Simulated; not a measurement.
This log comes from an electronic-structure code, run on an ordered 4-atom cell of InGaN2 on the zincblende lattice (R3m). Cell and atoms come from a relaxation with r2SCAN.

The cell:
```cif
data_structure
_symmetry_space_group_name_H-M 'P 1'
_symmetry_Int_Tables_number 1
_cell_length_a 5.8532
_cell_length_b 5.8532
_cell_length_c 5.8532
_cell_angle_alpha 33.301
_cell_angle_beta 33.301
_cell_angle_gamma 33.301
_cell_volume 53.82
loop_
_atom_site_label
_atom_site_type_symbol
_atom_site_fract_x
_atom_site_fract_y
_atom_site_fract_z
_atom_site_occupancy
Ga1 Ga 0.99897 0.99897 0.99897 1
In1 In 0.49947 0.49947 0.49947 1
N1 N 0.36841 0.36841 0.36841 1
N2 N 0.88315 0.88315 0.88315 1
```

The log, with set-up remarks and timings taken out:
```
Functional definition: PBE
Crystal: 4 atoms, lattice volume = 53.820 Å³
Basis set: ecut = 1240 eV, 5353 PW (Γ)
Bands: 22, of which v1, the nominal top of the filled ones, is band 18 counted from 1 (17 counted from 0)
Symmetry: 6 space group operations
Space group: R3m (ITA 160)
k-points: 32 of 216 (time reversal used)
SCF converged after 9 iterations
Free energy (F): -4477.952182 eV
Fermi energy:    10.273315 eV
--- Per-component energies (eV) ---
  E_band       = 10.306352
  E_kinetic    = 3255.818826
  E_local      = -3205.072730
  E_nonlocal   = -1263.352013
  E_hartree    = 1047.918605
  E_xc         = -1310.303272
  E_vxc        = -872.925911
  E_ewald      = -3002.961598
--- G₀W₀: contour deformation, 8 samples at zero and on the imaginary axis and 2 off it, 216 q-points, 295 empty bands' worth ---
    ik  band        ε_KS         Σx   Σc(E_QP)       V_xc       Z   E_QP_lin       E_QP  E_QP is
     0    17     10.2733   -22.9559     2.8643   -19.6618  0.6767     9.8096     9.8436  root
     0    18     10.2733   -22.9559     2.8643   -19.6618  0.6767     9.8096     9.8436  root
     0    19     10.5118   -12.1448    -3.0546   -15.2989  0.7134    10.6128    10.6113  root
     0    20     13.9366    -9.8552    -4.6397   -14.7574  0.7133    14.2114    14.1991  root
     1    17      9.7823   -22.5415     2.8093   -19.2866  0.6766     9.2999     9.3367  root
     1    18      9.8953   -22.6160     3.0107   -19.1458  0.6747     9.3963     9.4358  root ?
     1    19     12.2581   -12.8065    -3.3058   -16.2871  0.6992    12.4397    12.4330  root
     1    20     15.0939   -10.1834    -4.9549   -15.4768  0.6986    15.4534    15.4324  root
     3    17      8.1225   -21.0780     3.4152   -17.1299  0.6637     7.5380     7.5896  root ?
     3    18      8.8021   -21.5504     3.4034   -17.6325  0.6652     8.2387     8.2876  root ?
     3    19     14.4704    -9.0103    -4.6086   -13.8038  0.7037    14.6639    14.6555  root
     3    20     15.2347    -8.9821    -4.6807   -13.7882  0.7004    15.3629    15.3600  root
     4    17      9.8569   -22.6051     2.8196   -19.3429  0.6771     9.3781     9.4143  root
     4    18     10.0410   -22.7807     2.9548   -19.3782  0.6759     9.5560     9.5933  root
     4    19     12.2057   -12.3863    -3.4443   -16.0128  0.7016    12.3956    12.3880  root
     4    20     14.9619   -10.0918    -4.8825   -15.2889  0.6985    15.2942    15.2766  root
     8    17      8.7557   -21.5019     3.2460   -17.7403  0.6661     8.1901     8.2401  root ?
     8    18      9.7749   -22.5744     2.9462   -19.1751  0.6759     9.2837     9.3217  root ?
     8    19     13.5026   -11.5270    -4.2244   -16.0365  0.6932    13.8017    13.7877  root
     8    20     16.3090    -9.0030    -4.9948   -14.1958  0.6890    16.5172    16.5070  root
     9    17      9.3968   -22.1507     3.0299   -18.6526  0.6739     8.8878     8.9285  root ?
     9    18      9.6037   -22.3972     3.1109   -18.8121  0.6739     9.0874     9.1295  root ?
     9    19     13.2425   -10.3409    -4.3160   -14.8753  0.7083    13.4771    13.4609  root
     9    20     14.4861    -8.7144    -4.4660   -13.2763  0.7152    14.5834    14.5820  root
    12    17      9.2102   -21.8956     3.1030   -18.3207  0.6724     8.6969     8.7383  root ?
    12    18      9.3982   -22.1867     3.1731   -18.5304  0.6726     8.8716     8.9149  root ?
    12    19     13.1176    -8.6598    -4.1213   -12.7866  0.7248    13.1231    13.1231  root
    12    20     13.8565    -9.5414    -4.5198   -14.2611  0.7198    14.0673    14.0563  root
    13    17     10.2164   -22.8983     2.8981   -19.5655  0.6763     9.7467     9.7817  root
    13    18     10.2164   -22.8983     2.8981   -19.5655  0.6763     9.7467     9.7817  root
    13    19     11.3352   -13.5363    -2.7535   -16.3708  0.7004    11.4171    11.4162  root
    13    20     13.8655    -9.9710    -4.6212   -14.8607  0.7109    14.1468    14.1341  root
    18    17      9.3624   -21.9280     3.0135   -18.4353  0.6724     8.8399     8.8832  root ?
    18    18     10.0504   -22.8031     2.9650   -19.3923  0.6759     9.5677     9.6047  root
    18    19     12.7278   -12.0032    -3.8237   -16.0507  0.6962    12.9701    12.9515  root
    18    20     14.6468   -10.3735    -4.7623   -15.4432  0.6954    14.9707    14.9542  root
  […]
```

The points are ik 0 = (0, 0, 0) (Γ), ik 1 = (0, 0, 1/6), ik 3 = (0, 0, -1/2), ik 4 = (0, 1/6, 1/6), ik 8 = (0, 1/6, -1/6), ik 9 = (0, 1/3, 1/3), ik 12 = (0, -1/2, -1/2), ik 13 = (1/6, 1/6, 1/6), ik 18 = (1/6, 1/3, 1/3), ik 22 = (1/6, -1/2, -1/2), ik 26 = (1/3, 1/3, 1/3), ik 29 = (1/3, -1/2, -1/2); band 18 is the last filled one.

Q: What input produced it? Give the YAML.

A:
```yaml
crystal:
  # lattice and atoms as above
kpoints:
  mp_grid: { grid: [6, 6, 6] }
hamiltonian:
  xc: pbe
  pseudopotentials: { kind: nc }
scf:
  occupations: { method: fixed }
gw:
  n_empty_bands: 295
  ecut_chi: 180
  qp_bands: [v2, c2]
  qp_kpoints: band_edges
  screening: { model: contour_deformation }
```
The quasiparticle table needs the gw block. Not every key shows in the log; this is the file that was used.

It took 2.1 min on 1 × NVIDIA H100 80GB HBM3 with 2 threads of AMD EPYC 7R13 Processor (Zen 3), with other jobs on the host, load about 4.0 per core; peak host memory 2.9 GiB.

Values at 0 K without nuclear motion; spin polarisation is off, and the phase may be a hypothetical one.

No spin-orbit coupling is included; it can move band edges with weight on the heavy atoms by tenths of an eV.

For so narrow a gap this mesh doesn't settle the screening, and the bands and cutoff are finite.
